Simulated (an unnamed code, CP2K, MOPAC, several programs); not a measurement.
Energy against volume for SrZrO3 (cubic perovskite), at fixed shape and fractional coordinates, computed by several methods (PBE and r2SCAN, where shown, with plane waves in the unnamed code); the cell shown is that of r2SCAN. Space group Pm-3m (No. 221), cubic; a = 4.148 Å in the conventional setting, 14.27 Å³ an atom. Sr is surrounded by 12 O at 2.93 Å; Zr is surrounded by 6 O at 2.07 Å; O is surrounded by 2 Zr at 2.07 Å and 4 Sr at 2.93 Å. The values are computed, spin-unpolarised, and not measurements. Energies count from each curve's lowest point; fits are third-order Birch-Murnaghan.

```yaml
crystal:
  lattice:
    - [4.14767, 0.00000, 0.00000]
    - [0.00000, 4.14767, 0.00000]
    - [0.00000, 0.00000, 4.14767]
  atoms:
    - { symbol: Sr, position: [0.00000, 0.00000, 0.00000] }
    - { symbol: Zr, position: [0.50000, 0.50000, 0.50000] }
    - { symbol: O, position: [0.50000, 0.50000, 0.00000] }
    - { symbol: O, position: [0.50000, 0.00000, 0.50000] }
    - { symbol: O, position: [0.00000, 0.50000, 0.50000] }
```

Question: r2SCAN, on the shape of its own relaxed cell, gives

| V (Å³/atom) | E (meV/atom) |
| --- | --- |
| 13.414 | 29.52 |
| 13.842 | 6.95 |
| 14.271 | 0.00 |
| 14.699 | 6.42 |
| 15.127 | 24.23 |

What equilibrium volume and bulk modulus follow?

Answer: V₀ = 14.27 Å³ an atom and B₀ = 166 GPa.

Question: PBE/SZV (CP2K), on the shape of the cell shown, gives

| V (Å³/atom) | E (meV/atom) |
| --- | --- |
| 12.558 | 283.24 |
| 13.414 | 110.99 |
| 14.271 | 23.98 |
| 15.127 | 0.00 |
| 15.983 | 21.95 |

What equilibrium volume and bulk modulus follow?

Answer: V₀ = 15.10 Å³ an atom and B₀ = 153 GPa.

PBE/DZVP (CP2K), on the shape of the cell shown:
```csv
V (Å³/atom),E (meV/atom)
12.558,164.05
13.414,45.51
14.271,0.00
15.127,8.75
15.983,57.19
```
V₀ = 14.53 Å³ an atom and B₀ = 155 GPa.

Question: PBE, on the shape of its own relaxed cell, gives
```
V (Å³/atom)  E (meV/atom)
     13.653         27.93
     14.089          6.63
     14.524          0.00
     14.960          5.91
     15.396         22.44
```
What equilibrium volume and bulk modulus follow?

Answer: V₀ = 14.53 Å³ an atom and B₀ = 153 GPa.

PM7 (MOPAC), on the shape of the cell shown, as a cluster of 40 atoms at the zone centre:

| V (Å³/atom) | E (meV/atom) |
| --- | --- |
| 12.558 | 47.79 |
| 13.414 | 0.00 |
| 14.271 | 29.18 |
| 15.127 | 96.49 |
| 15.983 | 196.88 |

The points scatter about a smooth fit, so no fit is quoted.

Wall times, where recorded: PBE single point in the unnamed code (5 runs, 5 atoms), 1.2 to 1.3 s each on 2 threads; r2SCAN single point in the unnamed code (5 runs, 5 atoms), 2.9 to 3.5 s each on 2 threads. They ran on Arm Neoverse V2. The times give a sense of scale, and aren't a controlled comparison. The hosts were shared, so the times are rough. The unnamed code was a development build.
